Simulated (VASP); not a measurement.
A run of VASP 6.6.1 is set up as follows.

The input INCAR:

```
PREC = Accurate ; ENCUT = 700
EDIFF = 1E-6 ; ISMEAR = 0
SIGMA = 0.03 ; LREAL = False
LASPH = True ; NELM = 120
ALGO = Normal ; ISIF = 2
LWAVE = False ; LCHARG = False
LDIPOL = True ; IDIPOL = 3
DIPOL = 0.5 0.5 0.500 ; GGA = PE
IBRION = 2 ; NSW = 90
EDIFFG = -0.01 ; KPAR = 2
```

File KPOINTS:

```
regular mesh
0
Gamma
  7 7 1
```

File POSCAR:

```
Mg2Si
1.0
    4.4968172700      0.0000000000      0.0000000000
   -2.2484086800      3.8943579900      0.0000000000
    0.0000000000      0.0000000000     23.1790215300
Mg Si
6 3
Direct
    0.0000000000      0.0000000000      0.3019972200
    0.3333330000      0.6666670000      0.3811983300
    0.6666670000      0.3333330000      0.4603994400
    0.0000000000      0.0000000000      0.5396005600
    0.3333330000      0.6666670000      0.6188016700
    0.6666670000      0.3333330000      0.6980027800
    0.6666670000      0.3333330000      0.3415956100
    0.3333330000      0.6666670000      0.5000021700
    0.0000000000      0.0000000000      0.6584043900
```

Potentials or basis: VASP PAW PBE potentials, release 64 (Mg, Si).

Run with:

```bash
$ cat potpaw_PBE.64/Mg/POTCAR potpaw_PBE.64/Si/POTCAR > POTCAR
$ mpirun -np 2 vasp_std > vasp.out
```

Task: Predict the band gap on the k mesh.

Result: 0.61 eV, indirect (least direct gap 1.32 eV).

Task: Estimate the energy gained by relaxing.

Result: 15.1 meV/atom.

Step by step:
```
step  energy change (eV)  largest force (eV/Å)  pressure (GPa)
   1              0.0000                0.5683           -0.68
   2             -0.0499                0.4543           -0.66
   3             -0.1195                0.1689           -0.56
   4             -0.1203                0.1810           -0.55
   5             -0.1268                0.0913           -0.52
   6             -0.1304                0.0709           -0.47
   7             -0.1321                0.0465           -0.44
   8             -0.1341                0.0400           -0.40
   9             -0.1332                0.1155           -0.29
  10             -0.1345                0.0447           -0.36
  11             -0.1360                0.0216           -0.31
  12             -0.1363                0.0056           -0.28
```

A hybrid or GW would open this gap; PBE tends to underestimate it.

Time and hardware: the PBE relaxation behind this (9 atoms in its input) took 17 min on 2 MPI ranks of Intel Xeon Platinum 8375C (Ice Lake). The host was shared, so the time is rough.
